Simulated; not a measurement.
# LaNi2Si2 (ThCr2Si2 type): the equilibrium volume

At what volume is LaNi2Si2 (ThCr2Si2 type) free of pressure?

Program: an electronic-structure code. Level of theory: DFT r²SCAN, scalar-relativistic, plane waves, PAW (the target; the first runs use scalar-relativistic PBE). These are calculated values, not measurements.

1 further run of the same task is left out (it didn't finish).

**1. Starting point**

The structure is tetragonal, space group I4/mmm (No. 139). The conventional cell has a = 3.978 Å, b = 3.978 Å, c = 10.418 Å, α = 90.00°, β = 90.00°, γ = 90.00°. Around La (site symmetry 4/mmm) lie 8 Si at 3.10 Å and 8 Ni at 3.28 Å. Ni (site symmetry -4m2) has 4 Si at 2.37 Å as nearest neighbours. Si (site symmetry 4mm) has 4 Ni at 2.37 Å and 1 Si at 2.63 Å and 4 La at 3.10 Å as nearest neighbours.

As a file:

```
La Ni Si
1.0
    -1.98916    1.98916    5.20925
     1.98916   -1.98916    5.20925
     1.98916    1.98916   -5.20925
La Ni Si
1 2 2
Direct
  0.00000 0.00000 0.00000
  0.75000 0.25000 0.50000
  0.25000 0.75000 0.50000
  0.37400 0.37400 0.00000
  0.62600 0.62600 0.00000
```

Starting moments: Ni 0.80 μB.

**2. Relaxing cell and atoms (PBE, 8×8×8 mesh)**

Input file input.yaml:

```yaml
crystal:
  lattice:
    - [-1.9891646479, 1.9891646479, 5.2092480136]
    - [1.9891646479, -1.9891646479, 5.2092480136]
    - [1.9891646479, 1.9891646479, -5.2092480136]
  atoms:
    - { symbol: La, position: [0.0, 0.0, 0.0] }
    - { symbol: Ni, position: [0.75, 0.25, 0.5], spin: 0.8 }
    - { symbol: Ni, position: [0.25, 0.75, 0.5], spin: 0.8 }
    - { symbol: Si, position: [0.374, 0.374, 0.0] }
    - { symbol: Si, position: [0.626, 0.626, 0.0] }
basis:
  ecutwfc: 420
  ecutrho_ratio: 4
kpoints:
  mp_grid: { grid: [8, 8, 8] }
hamiltonian:
  xc: pbe
scf:
  occupations: { method: gaussian, width: 0.05 }
output:
  forces: true
  stress: true
  eigenvalues: true
  populations: true
magnetization:
  spin_polarized: true
relax:
  f_tol: 0.03
  max_steps: 60
  cell: { stress_tol: 0.3 }
```

The run is started by

```
> dft run input.yaml --threads 4 --pin off --max-ram 8192MiB --backend cpu --events-out ev --progress --plain --runs-dir out
```

The log of the run:

```text
Warning: RAYON_NUM_THREADS=4 ignored (pool sized by the plan → 4); use --threads N
basis.fft_grid_basis auto: the FFT boxes are laid along the combinations [[1, 0, 1], [0, 1, 1], [0, 0, 1]] of the cell's own vectors, 3.978, 3.978 and 5.920 Å long. The dense box has 27×27×40 points. Along the cell's own vectors, as sized, it would have 40×40×40, 2.19 times as many. Of the 16 symmetry operations that the crystal satisfies within crystal.symmetry.tolerance (time reversal apart; of a slab, those that keep its plane) the dense box along the cell's own vectors carries 16, and the one as laid loses 12 of those. basis.fft_grid_basis: typed keeps the cell's own vectors: state it where this run's energies or levels are differenced outside the engine with another run's, or held beside a run that keeps those vectors.
La: projections on atomic orbitals take those of the free atom [Kr 4d10] 4f0 5s2 5p6 5d1 6s2, of charge +0.00 (hamiltonian.pseudopotentials.projection_atoms); the dataset's partial waves leave at most 1.9e-5 of an orbital's norm unspanned inside its sphere
Engine: dft, aarch64-unknown-linux-gnu
Pseudopotentials: kind: paw
Pseudopotential: La, paw, valence charge 11, recommended cutoff 420 eV (normal), La.paw
Pseudopotential: Ni, paw, valence charge 18, recommended cutoff 420 eV (normal), Ni.paw
Pseudopotential: Si, paw, valence charge 4, recommended cutoff 420 eV (normal), Si.paw
Functional definition: PBE
  parameter kappa = 0.804
  parameter beta = 0.06672455060314922
  exchange = pbe_x(kappa = kappa, mu = beta*pi^2/3)
  correlation = pbe_c(beta = beta)
Crystal: 5 atoms, lattice volume = 82.447 Å³
Basis set: ecut = 420 eV, 1613 PW (Γ), FFT grids on a1+a3, a2+a3, a3, exchange–correlation on 54×54×80 points (8 copies of the dense FFT grid, shifted against one another)
Bands: 34, of which v1, the nominal top of the filled ones, is band 28 counted from 1 (27 counted from 0)
Symmetry: 16 space group operations
Space group: I4/mmm (ITA 139), of the structure as read, at distance tolerance 4.4e-5 Å
Magnetic group: BNS 139.531 (UNI 1191), of the structure as read, at distance tolerance 4.4e-5 Å
k-points: 59 of 512
Non-local potential: La, projectors of the file, l = 0: 3, l = 1: 2, l = 2: 2, l = 3: 3
Non-local potential: Ni, projectors of the file, l = 0: 3, l = 1: 2, l = 2: 3, l = 3: 1
Non-local potential: Si, projectors of the file, l = 0: 2, l = 1: 2, l = 2: 2
PAW form: soft (Blöchl's): semilocal exchange-correlation on the pseudo side does not see the compensation charge
PAW one-centre angular grid: La, 590 points (default); XC on 64 Gauss nodes
PAW one-centre angular grid: Ni, 590 points (default); XC on 64 Gauss nodes
PAW one-centre angular grid: Si, 110 points (default); XC on 64 Gauss nodes
Initial density: superposition of atomic densities (chi_scale 0.1, normalization cell, long waves kept (reshape's long-wave potential 0.00 eV rms))
Starting moments: Σ|m| = 1.6 μB on 2 of 5 sites
Initial wavefunctions: pseudopotential atomic-orbital guess
Functional: x = pbe(κ = 0.804, μ = 0.2195149727645171), c = pbe(β = 0.06672455060314922)
SCF iter   1: F=—  HF=-19207.871969 eV  |F-HF|=—  |Δ(HF+E_count)|=         —  Δρ=8.42e-2 (↑8.39e-2 ↓8.42e-2)  dr2=2.21e1  dr2_m=5.15e-2  M=1.374 μB ∫|m|=1.613 μB  β_m=0.30  ethr=3.10e-3  ⟨swp⟩=6.2  Hψ=15952  notcnv=0
Mixer restart at iter 1: flushing history
preconditioner: auto → Kerker (q_TF=auto, 2.550 Å⁻¹)  [metal: Δε(μ)=0.011 eV  Ē_g=6.614 eV  σ=0.050 eV  W_gap=0.13  n_scr=32 (ndim 8)  ℏωp=24.9 eV  f_vac=0.000  D(μ)=5.30/eV (n_scr^D=60)]
spin=Collinear: Kerker preconditioning applied to the charge; magnetization (m = ρ↑ − ρ↓) channel mixes plain (no charge-response kernel on spin).
SCF iter   2: F=—  HF=-19201.908111 eV  |F-HF|=—  |Δ(HF+E_count)|=    5.96e0  Δρ=2.97e-2 (↑2.45e-2 ↓2.97e-2)  dr2=1.27e0  dr2_m=4.78e-2  M=1.366 μB ∫|m|=1.495 μB  β_m=0.27  ethr=3.10e-3  ⟨swp⟩=3.9  Hψ=10823  notcnv=0  defer=193
SCF iter   3: F=—  HF=-19202.831810 eV  |F-HF|=—  |Δ(HF+E_count)|=   9.24e-1  Δρ=1.67e-2 (↑1.11e-2 ↓1.67e-2)  dr2=5.71e-1  dr2_m=3.68e-2  M=1.336 μB ∫|m|=1.469 μB  β_m=0.61  ethr=2.31e-3  ⟨swp⟩=2.1  Hψ=6982  notcnv=0  defer=189
SCF iter   4: F=—  HF=-19204.420428 eV  |F-HF|=—  |Δ(HF+E_count)|=    1.59e0  Δρ=2.77e-2 (↑8.57e-3 ↓2.77e-2)  dr2=8.46e-1  dr2_m=7.37e-2  M=1.174 μB ∫|m|=1.247 μB  β_m=0.81  ethr=1.04e-3  ⟨swp⟩=2.7  Hψ=6420  notcnv=0  defer=189
SCF iter   5: F=—  HF=-19204.784078 eV  |F-HF|=—  |Δ(HF+E_count)|=   3.64e-1  Δρ=9.50e-3 (↑5.66e-3 ↓9.50e-3)  dr2=5.71e-2  dr2_m=3.94e-2  M=0.915 μB ∫|m|=0.972 μB  β_m=0.90  ethr=1.04e-3  ⟨swp⟩=3.0  Hψ=6859  notcnv=0  defer=190
SCF iter   6: F=—  HF=-19204.835168 eV  |F-HF|=—  |Δ(HF+E_count)|=         —  Δρ=1.33e-2 (↑1.33e-2 ↓9.68e-3)  dr2=8.45e-3  dr2_m=9.93e-2  M=0.426 μB ∫|m|=0.494 μB  β_m=0.90  ethr=1.04e-4  ⟨swp⟩=3.3  Hψ=8774  notcnv=0  defer=175
Mixer restart at iter 6: flushing history
SCF iter   7: F=—  HF=-19204.842424 eV  |F-HF|=—  |Δ(HF+E_count)|=   7.26e-3  Δρ=1.31e-2 (↑2.96e-3 ↓1.31e-2)  dr2=6.33e-2  dr2_m=4.67e-2  M=0.242 μB ∫|m|=0.297 μB  β_m=0.95  ethr=1.54e-5  ⟨swp⟩=2.2  Hψ=8028  notcnv=0  defer=175
SCF iter   8: F=—  HF=-19204.884271 eV  |F-HF|=—  |Δ(HF+E_count)|=   4.18e-2  Δρ=1.60e-2 (↑1.60e-2 ↓1.01e-2)  dr2=3.52e-1  dr2_m=6.91e-3  M=0.198 μB ∫|m|=0.233 μB  β_m=0.18  ethr=1.54e-5  ⟨swp⟩=3.7  Hψ=10268  notcnv=0  defer=176  recentre
SCF iter   9: F=—  HF=-19204.835905 eV  |F-HF|=—  |Δ(HF+E_count)|=   4.84e-2  Δρ=5.88e-3 (↑5.60e-3 ↓5.88e-3)  dr2=5.60e-4  dr2_m=2.48e-2  M=0.202 μB ∫|m|=0.246 μB  β_m=0.53  ethr=1.54e-5  ⟨swp⟩=3.0  Hψ=9809  notcnv=0  defer=173
SCF iter  10: F=—  HF=-19204.836446 eV  |F-HF|=—  |Δ(HF+E_count)|=   5.40e-4  Δρ=1.06e-3 (↑1.06e-3 ↓2.10e-4)  dr2=3.81e-4  dr2_m=2.87e-4  M=0.027 μB ∫|m|=0.036 μB  β_m=0.80  ethr=1.02e-6  ⟨swp⟩=2.8  Hψ=9040  notcnv=0  defer=173
SCF iter  11: F=—  HF=-19204.836561 eV  |F-HF|=—  |Δ(HF+E_count)|=   1.15e-4  Δρ=3.48e-4 (↑2.84e-4 ↓3.48e-4)  dr2=2.26e-4  dr2_m=5.63e-6  M=0.003 μB ∫|m|=0.007 μB  β_m=0.90  ethr=6.93e-7  ⟨swp⟩=2.1  Hψ=5479  notcnv=0  defer=174
SCF iter  12: F=—  HF=-19204.836594 eV  |F-HF|=—  |Δ(HF+E_count)|=   3.29e-5  Δρ=3.70e-5 (↑3.70e-5 ↓2.86e-5)  dr2=2.73e-6  dr2_m=3.92e-7  M=0.002 μB ∫|m|=0.003 μB  β_m=0.95  ethr=4.10e-7  ⟨swp⟩=2.0  Hψ=5751  notcnv=0  defer=174
SCF iter  13: F=—  HF=-19204.836586 eV  |F-HF|=—  |Δ(HF+E_count)|=   8.00e-6  Δρ=2.79e-5 (↑7.81e-6 ↓2.79e-5)  dr2=4.44e-7  dr2_m=1.61e-7  M=0.001 μB ∫|m|=0.001 μB  β_m=0.97  ethr=4.97e-9  ⟨swp⟩=2.0  Hψ=7074  notcnv=0  defer=174
SCF iter  14: F=—  HF=-19204.836586 eV  |F-HF|=—  |Δ(HF+E_count)|=   1.65e-7  Δρ=5.86e-6 (↑5.86e-6 ↓4.91e-6)  dr2=6.65e-9  dr2_m=2.07e-8  M=0.000 μB ∫|m|=0.000 μB  β_m=0.99  ethr=8.07e-10  ⟨swp⟩=2.0  Hψ=6451  notcnv=0  defer=174
SCF iter  15: F=—  HF=-19204.836586 eV  |F-HF|=—  |Δ(HF+E_count)|=   9.82e-9  Δρ=8.98e-7 (↑4.56e-7 ↓8.98e-7)  dr2=7.31e-10  dr2_m=1.84e-10  M=0.000 μB ∫|m|=0.000 μB  β_m=0.99  ethr=1.21e-11  ⟨swp⟩=2.1  Hψ=7284  notcnv=0  defer=174
SCF iter  16: F=-19204.836586 eV  HF=-19204.836586 eV  |F-HF|=3.64e-11  |Δ(HF+E_count)|=  3.78e-10  Δρ=2.08e-7 (↑2.08e-7 ↓9.60e-8)  dr2=5.03e-11  dr2_m=5.72e-12  M=-0.000 μB ∫|m|=0.000 μB  ethr=1.33e-12  ⟨swp⟩=8.6  Hψ=15105  notcnv=0
WARN: the starting moments were not kept: the SCF closed with an absolute magnetisation of 9.5e-6 μB, where they sum to 1.6 μB in size (2 sites). That is at most 0.1 of that sum. Measured as dr2_m measures the in/out step, that magnetisation stands 4.9e-11 eV from none, at or under the dr2_threshold of 1.0e-7 eV: it is no larger than a step whose dr2_m would equal this threshold. The system may hold no moment; this SCF shows only that its start led to no more than that. To try another start: raise the starting moments (crystal.atoms[].spin, magnetization.per_species, magnetization.initial_magnetization, or on a non-collinear deck that types none of these the spinor_matrix: blocks that start its atoms; where the total moment is fixed, keep their sum and leave initial_magnetization as it is; typed ones take the place of any that the run laid by itself, positive ones on a crystal's lanthanoids without a Hubbard term where scf.initial_density.shell_occupations: [] is typed) or, if the notice of its spin-set hold's release reads "site moments contracting" or "site moments show no strong build", lengthen the hold (scf.mixing.spin_hold: { on: { confirm: 4 } }). Each may lead to a state that holds a moment. A second SCF, from the converged charge density, with the starting moments and any scf.initial_density.shell_occupations laid on it anew, would have followed, and was not run: the deck does not ask for one (magnetization.retry_lost_moments is false, the default). To let it run, set magnetization.retry_lost_moments: true and run the deck again, where that key's refused combinations let it; where memory then withholds it, that run's warning says so.
SCF 1 converged in 16 iterations: F = -19204.836586 eV  dr2 = 5.03e-11
relax step   1: F+E_penalty+E_count = -19204.83658602 eV  Δ(F+E_penalty+E_count) = +0.000e0 eV  max|allowed force component| = 7.168e-1 eV/Å  Δτ_max = 0.0000 Å  P = -0.717 GPa  Ω = 82.447 Å³  (16 SCF iters, dr2 threshold 1.00e-7 eV, accepted)
[... 25 lines left out ...]
relax step   2: F+E_penalty+E_count = -19205.02970161 eV  Δ(F+E_penalty+E_count) = -1.931e-1 eV  max|allowed force component| = 1.982e-1 eV/Å  Δτ_max = 0.0532 Å  P = -1.579 GPa  Ω = 83.179 Å³  energy of the carried Pulay correction = -1.272e-4 eV  (12 SCF iters, dr2 threshold 5.00e-7 eV, accepted)
[... 20 lines left out ...]
relax step   3: F+E_penalty+E_count = -19205.04089409 eV  Δ(F+E_penalty+E_count) = -1.119e-2 eV  max|allowed force component| = 8.684e-2 eV/Å  Δτ_max = 0.0061 Å  P = +0.457 GPa  Ω = 81.797 Å³  energy of the carried Pulay correction = +1.139e-4 eV  (10 SCF iters, dr2 threshold 5.00e-7 eV, accepted)
[... 16 lines left out ...]
relax step   4: F+E_penalty+E_count = -19205.04323013 eV  Δ(F+E_penalty+E_count) = -2.336e-3 eV  max|allowed force component| = 6.112e-2 eV/Å  Δτ_max = 0.0051 Å  P = -0.164 GPa  Ω = 82.260 Å³  energy of the carried Pulay correction = +3.277e-5 eV  (8 SCF iters, dr2 threshold 5.00e-7 eV, accepted)
[... 13 lines left out ...]
relax step   5: F+E_penalty+E_count = -19205.04368312 eV  Δ(F+E_penalty+E_count) = -4.530e-4 eV  max|allowed force component| = 3.371e-3 eV/Å  Δτ_max = 0.0064 Å  P = +0.094 GPa  Ω = 82.157 Å³  energy of the carried Pulay correction = +5.084e-5 eV  (7 SCF iters, dr2 threshold 2.33e-7 eV, accepted)
[... 16 lines left out ...]
relax step   6: F+E_penalty+E_count = -19205.04386615 eV  Δ(F+E_penalty+E_count) = -1.830e-4 eV  max|allowed force component| = 3.747e-3 eV/Å  Δτ_max = 0.0000 Å  P = +0.109 GPa  Ω = 82.157 Å³  stress off target by 1.40e-1 GPa  SCF on the basis re-selected at this cell (its energy is not comparable with the rows above)  (9 SCF iters)
basis re-selected at this cell: Δ(F+E_penalty+E_count) = -1.830e-4 eV, ΔP = +0.016 GPa vs the last step (what re-selecting the basis moved, of the pressure what is left beyond the Pulay correction that the steps carried, after the strain that the cell walked since its last selection, with what the two solves' SCF thresholds leave and, on support functions, any second-order correction that the steps lacked; it is no measure of the basis error at this ecutwfc). The dense FFT grid was sized anew with the basis: this SCF ran on 30×30×40 points, the steps before it on 27×27×40, so part of this shift can come from that change (see relax.cell in the input reference). This SCF's stress stands 1.40e-1 GPa from its target on what of the cell is left free (relax.cell.stress_tol is 3.00e-1 GPa) and its largest allowed force component is 3.75e-3 eV/Å (relax.f_tol is 3.00e-2 eV/Å): within both
SCF converged after 9 iterations
Magnetization: 0.0000 μB (27.5000 up, 27.5000 down)
Absolute magnetization: 0.0000 μB (∫|ρ↑−ρ↓|, with the PAW one-centre terms)
Spin contamination: 0.0000 ħ² per cell (⟨S²⟩ above its minimum at these occupations)
Per-site moments (μB) at R_I (Å): [(2.3272901326736297e-8, 1.3115223980199588), (1.7127912894574047e-7, 0.9692509146972921), (1.7127912892892967e-7, 0.9692509146972921), (8.704443631098706e-9, 0.9692509146972926), (8.704443630965078e-9, 0.9692509146972921)]
Free energy (F): -19205.043866 eV
Harris-Foulkes:  -19205.043866 eV  (|F-HF|=1.46e-10)
Internal energy: -19205.038006 eV  (E = F + TS)
E sigma→0 (E₀):  -19205.040936 eV
Entropy (-TS):   -0.005860 eV (-1.172 meV/atom)
Fermi energy:    13.057449 eV
--- Per-component energies (eV) ---
  E_band       = -703.987522
  E_kinetic    = 844.706526
  E_local      = -10211.399076  (includes V_loc(G=0)·N_el)
  E_nonlocal   = 1417.846375
  E_hartree    = 4416.566378
  E_xc         = -422.641467
  E_vxc        = -464.226614  (∫ρ·V_xc dr)
  E_paw        = -9703.716937  (= ΣΔE_a)
  E_vpaw       = -1124.046885  (= ΣTr[D̂ρ^β])
  E_aug_tail   = 0.000996  (compensation charges beyond the density's cutoff)
  E_ewald      = -5546.400800
  E_smearing   = -0.005860  (= −TS)
  E_closure    = 0.000000  (closes the sum)
  Σ components = -19205.043866   (vs F -19205.043866, Δ=0.00e0)
--- Forces (eV/Å), atoms counted from 1 ---
  atom   1  La    -0.00000000     0.00000000    -0.00000000
  atom   2  Ni     0.00000000    -0.00000000     0.00000000
  atom   3  Ni    -0.00000000     0.00000000     0.00000000
  atom   4  Si     0.00000000    -0.00000000    -0.00374708
  atom   5  Si     0.00000000    -0.00000000     0.00374708
  max |Σ_I F_I| component: 8.67e-17 eV/Å
--- Stress (GPa, compression-positive) ---
        0.140177       0.000000       0.000000
        0.000000       0.140177       0.000000
        0.000000       0.000000       0.048114
  P = ⅓ Tr σ = 0.1095 GPa (1.095 kbar)
--- Band table (eV; the first three rows and the last of 118) ---
  k-point 0 ↑: bands = ["-90.0586", "-90.0562", "-50.4698", "-50.4664", "-50.4639", "-50.4639", "-50.4455", "-50.4455", "-18.7240", "-2.6276", "-2.4084", "-2.4084", "2.8560", "6.7317", "7.9324", "10.1779", "10.1779", "10.3445", "10.8409", "10.8409", "11.3183", "11.3873", "11.7342", "11.7657", "11.8009", "11.8009", "12.2935", "12.6024", "14.5059", "14.5059", "15.0332", "15.9343", "16.1179", "16.1179"]
[... 3 lines left out ...]
--- Relaxed structure (5 steps of the walk, 5 accepted, 1 SCFs on fresh bases) ---
  F+E_penalty+E_count = -19205.04386615 eV   max|allowed force component| = 3.747e-3 eV/Å   (the final SCF, on the basis selected at the relaxed cell)
  cell:  # Å, volume = 82.1565 Å³
    - [-2.0538654317284197, 2.0538654317284197, 4.868982009095334]
    - [2.0538654317284197, -2.0538654317284197, 4.868982009095334]
    - [2.0538654317284197, 2.0538654317284197, -4.868982009095334]
  atoms:
    - { symbol: La, position: [3.330084249104466e-20, 3.3300842491044905e-20, 3.1116051560277218e-34] }
    - { symbol: Ni, position: [0.75, 0.25, 0.5] }
    - { symbol: Ni, position: [0.25, 0.75, 0.5] }
    - { symbol: Si, position: [0.3672081698396179, 0.3672081698396179, -6.589648025024988e-34] }
    - { symbol: Si, position: [0.6327918301603823, 0.6327918301603823, -4.785865530945454e-34] }
--- Löwdin populations: 5 sites ---
  site symbol       q [e]    m [muB]
     0     La     10.9944     0.0000
     1     Ni     17.4615     0.0000
     2     Ni     17.4615     0.0000
     3     Si      4.3156     0.0000
     4     Si      4.3156     0.0000
  spilling = 0.008209 (of n_electrons = 55.000000)
```

Run time: 66 s. Hardware: 4 threads of Arm Neoverse V2, shared host; peak memory 0.62 GiB.

Step by step:

```csv
step,energy from step 1 (meV/atom),largest force component (eV/Å),pressure (GPa),volume (Å³/atom)
1,0.0,0.717,-0.72,16.489
2,-38.6,0.198,-1.58,16.636
3,-40.9,0.087,0.46,16.359
4,-41.3,0.061,-0.16,16.452
5,-41.4,0.003,0.09,16.431
6,-41.5,0.004,0.11,16.431
```

Step 1 is the start. Step 6 repeats the geometry before it on a plane-wave basis chosen anew for the final cell, which leaves the energy as it was.

This gives: volume 16.431 Å³/atom, pressure 0.11 GPa, a metal on this mesh, no moment left.

(Part 1 of 3 ends here.)
